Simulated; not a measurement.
## In₄SbN₃ (ordering on wurtzite): the band gap by level of theory

All numbers come from a plane-wave code. The cell comes from a prototype generator: it can be a known phase or a hypothetical one. No magnetic order is allowed.

The cell is In₄SbN₃, ordered on the wurtzite lattice (Cm) with 8 atoms a cell; cell and atoms were relaxed with r2SCAN. Space group Cm (No. 8), monoclinic; a = 14.313 Å, b = 3.663 Å, c = 6.713 Å, β = 117.1° in the conventional setting, 19.58 Å³ an atom. N has 4 In at 2.19–2.44 Å; N has 4 In at 2.19–2.35 Å; In has 3 N at 2.19–2.23 Å and 1 Sb at 2.66 Å; In has 4 N at 2.26–2.44 Å; N has 4 In at 2.16–2.33 Å; Sb has 4 In at 2.66–2.69 Å; In has 2 N at 2.16–2.19 Å and 2 Sb at 2.69 Å; In has 3 N at 2.19–2.33 Å and 1 Sb at 2.68 Å.

```cif
data_structure
_symmetry_space_group_name_H-M 'Cm'
_symmetry_Int_Tables_number 8
_cell_length_a 14.3127
_cell_length_b 3.6630
_cell_length_c 6.7128
_cell_angle_alpha 90.000
_cell_angle_beta 117.131
_cell_angle_gamma 90.000
_cell_volume 313.21
loop_
_atom_site_label
_atom_site_type_symbol
_atom_site_symmetry_multiplicity
_atom_site_Wyckoff_symbol
_atom_site_fract_x
_atom_site_fract_y
_atom_site_fract_z
_atom_site_occupancy
N1 N 2 a 0.98342 0.00000 0.32089 1
N2 N 2 a 0.75151 0.50000 0.90205 1
In1 In 2 a 0.81099 0.00000 0.09968 1
In2 In 2 a 0.56706 0.50000 0.72894 1
N3 N 2 a 0.51644 0.00000 0.85329 1
Sb1 Sb 2 a 0.74165 0.00000 0.40659 1
In3 In 2 a 0.84755 0.50000 0.72422 1
In4 In 2 a 0.53138 0.00000 0.21433 1
```

On this one geometry the levels give:

| level | k mesh | gap (eV) | kind | edges | least direct gap (eV) |
| --- | --- | --- | --- | --- | --- |
| PBE | 8×8×4 | none (overlap 1.00) | – | – | – |
| PBE+SOC | 8×8×4 | none (overlap 1.02) | – | – | – |
| r2SCAN | 8×8×4 | none (overlap 1.15) | – | – | – |

All runs use a smearing of 0.02 eV.
Wave cutoffs: 420 eV, 500 eV (r2SCAN).
Points off the special ones are mesh points or PBE's searched band edges, reused at the other levels.

With r2SCAN the bands overlap by 1.15 eV (counted from 1, band 41 peaks at k = (3/8, 3/8, 1/4) and band 42 bottoms out at Γ–C (0.30 of the way from Γ)): no gap. PBE+SOC gives no gap: the lowest nominally empty band dips 1.02 eV below the top of the last filled one (its bottom at Γ–C (0.30 of the way from Γ), the top at k = (3/8, 3/8, 1/4)), so the cell is a metal or semimetal at this level.

No level opens a gap, but no hybrid is among them, and semilocal functionals can close a real gap.

Only the levels marked +SOC include spin-orbit coupling.

Coordinates of k points refer to the reciprocal vectors of the primitive cell of the runs.

Run times: 5 timed runs behind this (inputs of 8 atoms) needed 26 s to 2.7 min of wall time each (median 48 s), on 2 threads of AMD EPYC 7R13 (Zen 3), plus one NVIDIA H100 GPU for one of the runs. Among them: PBE band structure, 36 s on 2 threads; r2SCAN single point, 48 s on 2 threads; PBE relaxation, 2.4 min on 2 threads; r2SCAN relaxation, 2.7 min on 2 threads. Launch command of the longest: `dft run input.yaml --threads 2 --pin off --max-ram 29491MiB --backend cpu --events-out ev --progress --plain --runs-dir out`. Each time covers all that its run computed. The hosts were shared, and the program was a development build.
